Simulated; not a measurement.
# In4Se4 sheet: levels of theory, part 2 of 2

The task, for In4Se4 sheet: compare levels of theory; the runs are relaxing the atoms and single point.

DFT LDA, scalar-relativistic, plane waves, PAW, and further levels as typed in the inputs.

**5. Single point: PBE, no spin**

It takes the final geometry of step 2.

File input.yaml:

```yaml
crystal:
  lattice:
    - [4.0, 0.0, 0.0]
    - [-2.0, 3.4641016151, 0.0]
    - [0.0, 0.0, 51.2000000031]
  atoms:
    - { symbol: Se, position: [0.3333333333, 0.6666666667, 0.1794773133] }
    - { symbol: In, position: [0.0, 0.0, 0.2038462903] }
    - { symbol: In, position: [0.0, 0.0, 0.2574060906] }
    - { symbol: Se, position: [0.3333333333, 0.6666666667, 0.2818727963] }
    - { symbol: Se, position: [0.0, 0.0, 0.3372848299] }
    - { symbol: In, position: [0.6666666667, 0.3333333333, 0.3617312382] }
    - { symbol: In, position: [0.6666666667, 0.3333333333, 0.415286208] }
    - { symbol: Se, position: [0.0, 0.0, 0.4396577332] }
  periodic: [true, true, false]
scf:
  occupations: { method: gaussian, width: 0.01 }
  n_extra_bands: 6
output:
  eigenvalues: true
  eigenstates:
    kpoints:
      - [0.0, 0.0, 0.0]
      - [0.016667, 0.016667, 0.0]
      - [0.033333, 0.033333, 0.0]
      - [0.05, 0.05, 0.0]
      - [0.066667, 0.066667, 0.0]
      - [0.083333, 0.083333, 0.0]
      - [0.1, 0.1, 0.0]
      - [0.133333, 0.133333, 0.0]
      - [0.166667, 0.166667, 0.0]
      - [0.05, 0.0, 0.0]
      - [0.1, 0.0, 0.0]
      - [0.15, 0.0, 0.0]
    top_band: c3
    e_range: [-3, 4]
  write_density: true
  write_potential: true
  elf: true
  volumetric_format: npy
kpoints:
  mp_grid: { grid: [12, 12, 1] }
hamiltonian:
  xc: pbe
```

Started as:

```bash
dft run input.yaml --threads 8 --pin off --max-ram 24576MiB --backend cpu --events-out ev --progress --plain --runs-dir out
```

The log of the run:

```text
[... 36 lines left out ...]
SCF 1 converged in 10 iterations: F = -44271.650624 eV  dr2 = 2.62e-8
NSCF: frozen V_eff on 12 k-points
WARN: The output density's exchange-correlation potential varies sharply where the density is thin. Do not read a vacuum level from v_tot or v_xc, or from such a field of the output density. On a cell that repeats whose density bears no net charge and no dipole along the vacuum's axis use v_es (v_loc + v_h of the components); under efield.dipole_correction with no amplitude use v_es + v_field, which holds any external_charges[].barrier, or the levels of the report's work_function block, which leave it out; under a non-zero efield.amplitude the vacuum is tilted and has no level; on a cell that repeats and bears such a dipole with no correction it is tilted too, and efield.dipole_correction with no amplitude gives each side of its ramp a level where efield: is served; in a cell that repeats whose density bears a net charge (total_charge, or a fill off its count) it is curved and has none; of a slab under crystal.periodic whose density bears no net charge use v_es, which has a level on each side, short of where the two are joined; of another it falls or rises all the way out and has none; of a slab beside external_charges read slab_vacuum_level instead, which it has where they leave it neutral. The grid or the basis barely resolves most such structure, and the values can differ between equally converged runs; as a rule a tighter scf.convergence.dr2_threshold does not remove it. Where the density itself ripples (under the LDA too) a higher basis.ecutwfc lessens it. The files hold the spikes' plane waves up to the density's cutoff. Files: v_tot_of_output_density and the like, and their columns of v_z.tsv (output.write_potential); v_xc_of_output_density and the like, and their columns of v_comp_z.tsv (output.write_potential_components). Measured: with its Gaussian average of σ = 0.25 Å subtracted twice, the exchange-correlation potential is over 0.1 eV at 1577 of the grid points where the equally averaged density (valence and model cores) is under 1e-3 e/Å³, and 1.94 eV at the most among them, at an averaged density of 2.4e-4 e/Å³. The input density's (outcome.potential() and, of a run that writes arrays, v_tot and v_xc) is over 0.1 eV, so measured, at 1580 points of its own thin density, 1.91 eV at the most. See output.write_potential in the manual, Limitations
SCF converged after 10 iterations
Free energy (F): -44271.650624 eV
Harris-Foulkes:  -44271.650624 eV  (|F-HF|=1.18e-8)
Internal energy: -44271.650624 eV  (E = F + TS)
E sigma→0 (E₀):  -44271.650624 eV
Fermi energy:    -4.989517 eV
--- Per-component energies (eV) ---
  E_band       = -3274.448305
  E_kinetic    = 1448.737495
  E_local      = -674056.598513  (includes V_loc(G=0)·N_el)
  E_nonlocal   = -914.354996
  E_hartree    = 335688.389246
  E_xc         = -1278.939610
  E_vxc        = -791.003659  (∫ρ·V_xc dr)
  E_paw        = -24265.232484  (= ΣΔE_a)
  E_vpaw       = -337.995795  (= ΣTr[D̂ρ^β])
  E_aug_tail   = -0.002276  (compensation charges beyond the density's cutoff)
  E_ewald      = 319106.350514
  E_smearing   = -0.000000  (= −TS)
  E_closure    = -0.000000  (closes the sum)
  Σ components = -44271.650624   (vs F -44271.650624, Δ=0.00e0)
--- Band table (eV; the first three rows and the last of 19) ---
  k-point 0: bands = ["-52.6805", "-52.6805", "-52.6802", "-52.6802", "-52.6506", "-52.6506", "-52.6494", "-52.6494", "-52.6447", "-52.6447", "-52.6404", "-52.6404", "-52.6396", "-52.6379", "-52.6076", "-52.6076", "-52.6037", "-52.6037", "-52.5939", "-52.5902", "-20.0649", "-20.0587", "-19.8476", "-19.8476", "-19.8409", "-19.8409", "-19.7476", "-19.7476", "-19.7411", "-19.7411", "-19.7409", "-19.7409", "-19.7345", "-19.7345", "-19.5464", "-19.5420", "-19.5420", "-19.5354", "-19.5352", "-19.5352", "-18.8290", "-18.5944", "-18.5221", "-18.3637", "-11.5236", "-11.2862", "-9.2659", "-8.7019", "-6.6476", "-6.6476", "-6.4734", "-6.4734", "-6.4443", "-6.4443", "-6.3911", "-6.3587", "-6.3587", "-5.5794", "-4.4715", "-3.7295", "-3.0749", "-3.0246", "-0.9523", "-0.9523"]
  k-point 1: bands = ["-52.6805", "-52.6805", "-52.6802", "-52.6802", "-52.6507", "-52.6507", "-52.6494", "-52.6494", "-52.6447", "-52.6447", "-52.6404", "-52.6403", "-52.6396", "-52.6379", "-52.6076", "-52.6076", "-52.6038", "-52.6037", "-52.5939", "-52.5902", "-20.0646", "-20.0585", "-19.8766", "-19.8691", "-19.8466", "-19.8400", "-19.7853", "-19.7775", "-19.7437", "-19.7424", "-19.7370", "-19.7370", "-19.7356", "-19.7305", "-19.5743", "-19.5664", "-19.5427", "-19.5358", "-19.4961", "-19.4896", "-18.7465", "-18.5183", "-18.4497", "-18.2958", "-11.4764", "-11.2580", "-9.2526", "-8.7883", "-7.0697", "-6.9376", "-6.8715", "-6.8180", "-6.7495", "-6.5610", "-6.5286", "-6.4268", "-6.1530", "-5.5078", "-4.0237", "-3.4843", "-2.6988", "-2.6801", "-1.3113", "-1.2756"]
  k-point 2: bands = ["-52.6805", "-52.6804", "-52.6802", "-52.6802", "-52.6507", "-52.6507", "-52.6494", "-52.6494", "-52.6447", "-52.6446", "-52.6403", "-52.6403", "-52.6395", "-52.6379", "-52.6076", "-52.6076", "-52.6038", "-52.6037", "-52.5939", "-52.5902", "-20.0684", "-20.0623", "-19.9400", "-19.9291", "-19.8671", "-19.8556", "-19.8449", "-19.8383", "-19.7498", "-19.7431", "-19.7284", "-19.7249", "-19.7214", "-19.7185", "-19.5890", "-19.5817", "-19.5444", "-19.5376", "-19.4516", "-19.4450", "-18.5282", "-18.3138", "-18.2527", "-18.1112", "-11.3564", "-11.2022", "-9.2770", "-9.1133", "-7.9762", "-7.6900", "-7.5973", "-7.1953", "-6.9978", "-6.7859", "-6.7433", "-6.6109", "-6.0686", "-5.5619", "-3.3762", "-3.1392", "-2.4715", "-2.3798", "-1.4910", "-1.4601"]
  k-point 18: bands = ["-52.6803", "-52.6803", "-52.6801", "-52.6801", "-52.6507", "-52.6507", "-52.6495", "-52.6494", "-52.6445", "-52.6445", "-52.6402", "-52.6402", "-52.6394", "-52.6378", "-52.6077", "-52.6077", "-52.6038", "-52.6038", "-52.5938", "-52.5900", "-20.1865", "-20.1808", "-20.0819", "-20.0763", "-19.9958", "-19.9895", "-19.8709", "-19.8643", "-19.7436", "-19.7369", "-19.6972", "-19.6904", "-19.6823", "-19.6757", "-19.5813", "-19.5772", "-19.5744", "-19.5703", "-19.3609", "-19.3541", "-17.2874", "-17.2860", "-17.1916", "-17.1877", "-11.5320", "-11.5228", "-10.7405", "-10.7258", "-9.2893", "-9.2259", "-8.9312", "-8.8815", "-7.8894", "-7.7400", "-7.4114", "-7.2621", "-7.0665", "-6.8594", "-3.4257", "-3.3296", "-2.6062", "-2.5728", "-1.8230", "-1.7315"]
```

Wall time 33 s (8 threads of AMD EPYC 7R43 (Zen 3), shared host); peak memory 2.5 GiB.

Density in a lattice plane of the grid's cell (edges 4.00 and 51.20 Å, at 0.000 of the third edge), which holds In and Se.

Values in e/Å³, 12 rows by 6 columns:
```
 0.00  0.00  0.00  0.00  0.00  0.00
 0.00  0.00  0.00  0.00  0.00  0.00
 0.00  0.00  0.00  0.00  0.00  0.00
 0.00  0.00  0.00  0.00  0.00  0.00
 0.00  0.00  0.00  0.00  0.00  0.00
 0.00  0.00  0.00  0.00  0.00  0.00
 0.32  0.24  0.19  0.25  0.19  0.24
30.97  1.94  0.20  0.05  0.20  1.94
 7.35  1.59  0.14  0.06  0.14  1.59
 0.03  0.04  0.11  0.17  0.11  0.04
 0.00  0.00  0.00  0.00  0.00  0.00
 0.00  0.00  0.00  0.00  0.00  0.00
```
Columns run along the first of these edges and rows up along the second, over one cell in 6 and 12 even steps from the bottom left corner. Atoms in the plane (fractional): In at (0.00, 0.20), In at (0.00, 0.26), Se at (0.00, 0.34), Se at (0.00, 0.44).

ELF in the same plane.

Values, 12 rows by 6 columns:
```
0.00 0.00 0.00 0.00 0.00 0.00
0.00 0.00 0.00 0.00 0.00 0.00
0.00 0.00 0.00 0.00 0.00 0.00
0.00 0.00 0.00 0.00 0.00 0.00
0.00 0.00 0.00 0.00 0.00 0.00
0.04 0.03 0.00 0.00 0.00 0.03
0.64 0.59 0.24 0.21 0.24 0.59
0.24 0.76 0.58 0.08 0.58 0.76
0.02 0.25 0.22 0.13 0.22 0.25
0.05 0.12 0.53 0.69 0.53 0.12
0.00 0.00 0.00 0.00 0.00 0.00
0.00 0.00 0.00 0.00 0.00 0.00
```
Columns run along the first of these edges and rows up along the second, over one cell in 6 and 12 even steps from the bottom left corner. Atoms in the plane (fractional): In at (0.00, 0.20), In at (0.00, 0.26), Se at (0.00, 0.34), Se at (0.00, 0.44).

Both are smooth fields of the valence electrons: close to the nuclei they are not physical.

The highest ELF values outside the cores: 0.88 beside Se, off the lines to its neighbours, 1.0 Å from Se; 0.81 on the Se–In line, 0.9 Å from Se; 0.59 between the atoms, 1.5 Å from In.

**6. Single point: r2SCAN**

It takes the final geometry of step 2.

input.yaml: that of step 5 with these lines changed.

```diff
@@ -36,6 +36,2 @@
     e_range: [-3, 4]
-  write_density: true
-  write_potential: true
-  elf: true
-  volumetric_format: npy
 kpoints:
@@ -43,2 +39,2 @@
 hamiltonian:
-  xc: pbe
+  xc: r2scan
```

Started as:

```bash
dft run input.yaml --threads 8 --pin off --max-ram 24576MiB --backend cpu --events-out ev --progress --plain --runs-dir out
```

The log of the run, shortened:

```text
Warning: RAYON_NUM_THREADS=8 ignored (pool sized by the plan → 8); use --threads N
scf.n_extra_bands = 6 over 58 filled bands (N_el = 116.0): the run solves 64 bands
[...]
[... 1 set-up line as earlier in the session ...]
Pseudopotential: Se, paw, valence charge 16, recommended cutoff 500 eV (meta_gga), Se.paw
Pseudopotential: In, paw, valence charge 13, recommended cutoff 500 eV (meta_gga), In.paw
Functional definition: r2SCAN
[...]
Crystal: 8 atoms, lattice volume = 709.448 Å³
Basis set: ecut = 500 eV, 18169 PW (Γ), exchange–correlation on 120×120×1500 points (64 copies of the dense FFT grid, shifted against one another)
Bands: 64, of which v1, the nominal top of the filled ones, is band 58 counted from 1 (57 counted from 0)
[... 2 set-up lines as earlier in the session ...]
k-points: 19 of 144 (time reversal used)
[...]
SCF iter   1: F=—  HF=-44365.049804 eV  |F-HF|=—  |Δ(HF+E_count)|=         —  Δρ=3.27e-3  dr2=8.28e-2  dr2_τ=3.42e-2  ethr=1.77e-3  ⟨swp⟩=10.7  Hψ=6276  notcnv=0
[...]
SCF iter  10: F=-44365.079140 eV  HF=-44365.079140 eV  |F-HF|=9.76e-9  |Δ(HF+E_count)|=   2.14e-7  Δρ=1.30e-6  dr2=1.55e-8  dr2_τ=6.07e-10  ethr=8.62e-11  ⟨swp⟩=13.2  Hψ=4079  notcnv=0
[...]
NSCF: frozen V_eff on 12 k-points
SCF converged after 10 iterations
Free energy (F): -44365.079140 eV
[...]
E sigma→0 (E₀):  -44365.079140 eV
Fermi energy:    -5.049721 eV
[...]
--- Band table (eV; the first three rows and the last of 19) ---
[...]
```

It took 51 s on 8 threads of AMD EPYC 7R43 (Zen 3), shared host; peak memory 3.9 GiB.

**7. Single point: HSE06, mesh 8×8×1**

It takes the final geometry of step 2.

input.yaml: that of step 6 with these lines changed.

```diff
@@ -37,4 +37,4 @@
 kpoints:
-  mp_grid: { grid: [12, 12, 1] }
+  mp_grid: { grid: [8, 8, 1] }
 hamiltonian:
-  xc: r2scan
+  xc: hse06
```

Started as:

```bash
dft run input.yaml --threads 8 --pin off --max-ram 24576MiB --backend cpu --events-out ev --progress --plain --runs-dir out
```

The log of the run, shortened:

```text
Warning: RAYON_NUM_THREADS=8 ignored (pool sized by the plan → 8); use --threads N
scf.n_extra_bands = 6 over 58 filled bands (N_el = 116.0): the run solves 64 bands
[...]
[... 3 set-up lines as earlier in the session ...]
Functional definition: HSE06
[...]
Crystal: 8 atoms, lattice volume = 709.448 Å³
Basis set: ecut = 420 eV, 13983 PW (Γ)
Bands: 64, of which v1, the nominal top of the filled ones, is band 58 counted from 1 (57 counted from 0)
[... 2 set-up lines as earlier in the session ...]
k-points: 10 of 64 (time reversal used)
[...]
SCF iter   1: F=—  HF=-44271.657584 eV  |F-HF|=—  |Δ(HF+E_count)|=         —  Δρ=1.37e-3  dr2=6.86e-2  ethr=1.77e-3  ⟨swp⟩=7.6  Hψ=2635  notcnv=0
[...]
SCF 2 stopped early in 9 iterations: F = -44293.804974 eV  dr2 = 5.08e-6
hybrid outer 1: dexx = +3.580e-2 eV, tail = 2.17e-4 eV
[...]
Frozen-core exchange: fock
[...]
SCF iter   7: F=-44293.805080 eV  HF=-44293.805081 eV  |F-HF|=4.93e-9  |Δ(HF+E_count)|=   1.81e-8  Δρ=5.63e-7  dr2=1.00e-8  ethr=3.28e-12  ⟨swp⟩=4.3  Hψ=2964  notcnv=0  defer=2
[...]
hybrid outer 2: dexx = +2.192e-6 eV, tail = 1.01e-7 eV, Δε = 3.13e-3 eV (about 1.26e-4 eV left of the loop's levels)
NSCF: frozen V_eff on 12 k-points
hybrid SCF converged: 2 outer / 16 inner (+8 warm-up), last move |dexx| = 2.19e-6 eV, tail = 1.01e-7 eV
Stability not checked: this state was not tested for a lower state beside it, because the functional holds exact exchange (a hybrid, or Hartree-Fock), whose exchange loop this test does not read (fock_operator; see scf.lower_state_search)
Free energy (F): -44293.805081 eV
Frozen-core exchange: fock
[...]
E sigma→0 (E₀):  -44293.805081 eV
Fermi energy:    -5.115101 eV
[...]
--- Band table (eV; the first three rows and the last of 10) ---
[...]
  the weakly bound empty levels are not read free of the cell's end (exact_exchange)
```

Run time: 18 min. Hardware: 8 threads of AMD EPYC 7R43 (Zen 3), shared host; peak memory 22 GiB.

**8. Results**

This closing draws on all 2 parts.

```
step                         level   k mesh  energy above the lowest (eV)  gap on the mesh (eV)     time
   2                           LDA  12×12×1                         0.000                  0.86     97 s
   3                           LDA  12×12×1                         0.000                  0.86     31 s
   4  LDA with spin-orbit coupling  12×12×1                           n/a                  0.84  3.4 min
   5                           PBE  12×12×1                           n/a                  1.04     33 s
   6                        r2SCAN  12×12×1                           n/a                  1.45     51 s
   7                         HSE06    8×8×1                           n/a                  1.79   18 min
```

Energies compare only among runs of one formula, size, charge, level and basis; each such set counts from its lowest member.

What this shows: The rows set the runs side by side; convergence of the settings was not tested in this session.
